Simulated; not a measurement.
## Hf started in the widest void in monoclinic HfO2, 97 atoms, charge +2 (first site at 0.556, 0.282, 0.501 in fractions of the cell)

All numbers come from an electronic-structure code (PAW, plane waves, no spin–orbit coupling) at the single k point (¼, ¼, ¼) without its symmetry partners. The atoms were relaxed with PBEsol in a fixed cell; other functionals are single points on those atoms unless said otherwise. The valence top and gap of the host come from its small cell on a dense mesh, with the band extrema sought between the mesh points, lined up by the mean potential, PBEsol gap 3.97 eV, HSE06 gap 5.67 eV, r²SCAN gap 4.58 eV. The charge correction uses an assumed dielectric constant of 18.

Cell: a = 10.192 Å, b = 10.353 Å, c = 10.541 Å, α = 90.00°, β = 99.61°, γ = 90.00°.

Nearest atoms after relaxation, from the placed atom (for vacancies from the middle of the vacant sites): O at 2.10 Å, O at 2.11 Å, O at 2.12 Å, O at 2.14 Å, O at 2.15 Å, O at 2.33 Å, O at 2.47 Å, Hf at 2.57 Å.

Chemical potentials μ are those of reference phases of the elements at zero temperature by the same functional (the usual solids, diamond for C, grey Sn, and the molecules H2, N2, O2, F2, Cl2, Br2 and S8).

| functional | E(defect) − E(host) − Σ nμ + q·E_VBM (eV) | monopole (eV) | alignment (eV) | formation energy at E_F = VBM (eV) | moment (μB) | wall time, shared host |
| --- | --- | --- | --- | --- | --- | --- |
| PBEsol | -2.94 | 0.44 | 0.64 | -1.86 | 0 (no spin) | 13 s on NVIDIA H100 (relaxation) |
| HSE06 | -4.18 | 0.44 | 0.65 | -3.09 | 0 (no spin) | 61 s on NVIDIA H100 |
| r²SCAN | -2.94 | 0.44 | 0.65 | -1.85 | 0 (no spin) | 6.6 s on NVIDIA H100 |

HSE06 one-electron levels near the gap (the ten most localised at most), from the host's valence top, not corrected for the charge's images:

```tsv
level (eV)	spin	filling	atoms sharing it	element of the atom with most weight
-0.29	both	2.00	52.7	spread
-0.24	both	2.00	35.5	spread
-0.06	both	2.00	31.8	spread
-0.04	both	2.00	34.7	spread
3.95	both	2.00	7.6	Hf
5.37	both	0.00	10.9	Hf
```

r²SCAN one-electron levels near the gap (the ten most localised at most), from the host's valence top, not corrected for the charge's images:

```csv
level (eV),spin,filling,atoms sharing it,element of the atom with most weight
-0.27,both,2.00,52.5,spread
-0.22,both,2.00,35.3,spread
-0.05,both,2.00,32.4,spread
-0.03,both,2.00,34.9,spread
3.43,both,2.00,8.1,Hf
4.30,both,0.00,10.3,Hf
```

All elements are taken at their own reference at once; growth conditions shift these energies, within the limits that competing phases set.

One k point and a cell of this size can leave errors of several tenths of an eV in such numbers.

The added Hf keeps two of its four valence electrons in the +2 state. They occupy a level with its largest weight on Hf, high in the gap in both HSE06 and r²SCAN, whereas the host's valence top is mainly O 2p. The Hf neighbour at 2.57 Å is much closer than in Hf metal, and the level is shared by several atoms. This suggests a two-electron metal–metal bond built from Hf 5d orbitals rather than an isolated Hf(II) ion, with nearby oxide ions helping to hold the two cations together.

The negative formation energies at the valence top mean that, with Hf metal as the source, this donor would form spontaneously and compensate holes. The cost rises as the Fermi level moves up, so the result doesn't imply easy incorporation in n-type material. The lower HSE06 value probably reflects a deeper valence top. With a filled level so far above the valence band, further ionisation towards closed-shell Hf(IV) is likely in p-type conditions, so +2 can't be taken as the stable charge there.
